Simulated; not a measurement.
Level of theory: DFT PBE, scalar-relativistic, plane waves, PAW. All cells share a 420 eV cutoff and Γ-centred k meshes spaced at most about 0.3 Å⁻¹ (about 0.25 or finer for metals, 2π included). No spin polarisation.

All energies are static (0 K, no zero-point motion).

Task: Order these relaxed structures of Ba2In2SbH3 by energy, lowest first, with the energy over the lowest of them.
1.

```
Ba In Sb H
1.0
     2.27453    1.31320   11.44938
    -2.27453    1.31320   11.44938
     0.00000   -2.62640   11.44938
Ba In Sb H
2 2 1 3
Direct
  0.87607 0.87607 0.87607
  0.12393 0.12393 0.12393
  0.62205 0.62205 0.62205
  0.37795 0.37795 0.37795
  0.00000 0.00000 0.00000
  0.79809 0.79809 0.79809
  0.20191 0.20191 0.20191
  0.50000 0.50000 0.50000
```

2.

```
Ba In Sb H
1.0
     6.13723    0.00000    0.00000
    -3.06862    5.31500    0.00000
     0.00000    0.00000    7.29634
Ba In Sb H
2 2 1 3
Direct
  0.66667 0.33333 0.17057
  0.33333 0.66667 0.71382
  0.00000 0.00000 0.42303
  0.66667 0.33333 0.68596
  0.33333 0.66667 0.23604
  0.53626 0.46374 0.86452
  0.53626 0.07252 0.86452
  0.92748 0.46374 0.86452
```

Result: 1 (0 meV/atom), 2 (126 meV/atom). Forms: cell 1 R-3m; cell 2 P3m1. Counting H or Sb atoms around Ba and In (for each partner element, those within 1.25 times its shortest distance or 1.15 times the sum of covalent radii, where it is the nearest in units of that sum or under 1.3; a slash parts the counts of unlike sites): cell 1 has Ba 8, In 3; cell 2 has Ba 5/6, In 3. Both come from invented guesses.

Spin–orbit coupling, which can matter for Sb, is left out. With hydrogen, zero-point motion can shift such differences by 10 meV/atom or more. Cells relaxed within their symmetry can be saddle points. Some types were kept out of the candidates beforehand, so the set may lack a known form.
